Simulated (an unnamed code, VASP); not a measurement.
## Ni: VASP beside the unnamed code

```xyz
1
Lattice="-1.3757 1.3757 1.3757 1.3757 -1.3757 1.3757 1.3757 1.3757 -1.3757" Properties=species:S:1:pos:R:3 pbc="T T T"
Ni    0.0000    0.0000    0.0000
```

Alike in both runs: functional PBEsol; k mesh 16 × 16 × 16; occupations fermi-dirac, width 0.1 eV; no spin polarisation.

The unnamed code relaxed the structure, and its values are those at the end. VASP's run is a single point on that final structure, the one shown.

|  | VASP | unnamed code |
| --- | --- | --- |
| version | VASP 6.6.1 | unnamed code |
| potentials or method | VASP PAW PBE potentials, release 64 (Ni) | plane waves (420 eV) with PAW, scalar-relativistic |
| plane-wave cutoff (eV) | 520 | 420 |
| valence electrons in the cell | 10 | 18 |

|  | VASP | unnamed code | unnamed code less VASP |
| --- | --- | --- | --- |
| pressure (GPa) | 0.0 | 0.0 | +0.02 |

The two sets of potentials don't hold the same shells in valence. The unnamed code warned: «pseudo_functional_mismatch».

Caveats: the PAW data sets were made with another functional, which shifts forces and pressure a little (VASP); the run has no spin polarisation. Spin polarisation is off, so any magnetic state and its effect on volume and gap are missing.
